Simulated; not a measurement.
Elements on the sites of an ideal fcc lattice, at a guessed lattice constant:

```xyz
16
Lattice="-3.8820 3.8820 -3.8820 3.8820 3.8820 3.8820 3.8820 -3.8820 -3.8820" Properties=species:S:1:pos:R:3 pbc="T T T"
Ni    1.9410    1.9410   -3.8820
Ni    1.9410    0.0000   -1.9410
Ni    3.8820    0.0000    0.0000
Ni    3.8820    1.9410    1.9410
Rh    3.8820    1.9410   -1.9410
Rh   -1.9410    1.9410   -3.8820
Rh    0.0000    3.8820    0.0000
Rh    1.9410    3.8820    1.9410
Pt    1.9410   -1.9410   -3.8820
Pt    3.8820   -1.9410   -1.9410
Pt    0.0000    0.0000   -3.8820
Pt   -1.9410    3.8820   -1.9410
Au    0.0000    1.9410   -1.9410
Au    1.9410    3.8820   -1.9410
Au    0.0000    0.0000    0.0000
Au    1.9410    1.9410    0.0000
```

Cell and atoms were relaxed without symmetry on coarser meshes and computed once more. All numbers below come from DFT PBE, scalar-relativistic, plane waves, PAW.

Cutoff 420 eV; k points 6×6×6 on the computed 16-atom cell (Γ-centred); Gaussian smearing, width 0.10 eV; collinear spin from starting moments 0.84 0.86 0.82 0.82 0.59 0.6 0.64 0.6 0.25 0.29 0.22 0.26 0 0 0 0 μB.

The relaxation ran on 3×3×3 k points with a smearing of 0.1 eV, from sites shaken by 0.02 Å.

What does the relaxation give?

A volume of 14.80 Å³/atom and no gap on the mesh. It lies 0.08 eV/atom above the elements' standard states (static lattices, no corrections for gases). The atoms leave their sites by 0.08 Å (root mean square) and 0.13 Å at most, and the cell stretches by up to 0.7 % at fixed volume. One magnetic start was tried.

```xyz
16
Lattice="-3.8908 3.9242 -3.8770 3.8809 3.9224 3.8851 3.8926 -3.9323 -3.8868" Properties=species:S:1:pos:R:3 pbc="T T T"
Ni    1.9797    1.9051   -3.9445
Ni    2.0025   -0.0548   -1.9581
Ni    3.8799   -0.0071   -0.0569
Ni   -0.0052    5.8579   -1.9093
Rh    3.9098    1.8740   -1.9365
Rh    1.9128    5.8717    0.0061
Rh    3.8232    0.0813   -3.8109
Rh    5.7728   -0.0043   -1.9307
Pt    5.7648    1.9805    0.0427
Pt    3.8838   -1.8771   -1.8556
Pt    0.0441    0.0032   -3.8220
Pt    1.9783    0.0126   -5.7856
Au    0.0312    1.9737   -1.9855
Au    1.9075    3.9285   -1.9641
Au   -0.0154    7.7576   -0.0531
Au    2.0084    1.9153    0.0322
```

The final mesh leaves forces up to 0.05 eV/Å and stresses up to 0.4 GPa: the relaxation ran on a coarser mesh, so the cell's shape, its bonds and its energy belong partly to that mesh.

Spin-orbit coupling is left out, which matters for the bands of heavy elements.

Cost: 2 runs of about 27 core-minutes in all (earlier runs that led there not counted), on AMD EPYC 9R45 (Zen 5) (shared hosts).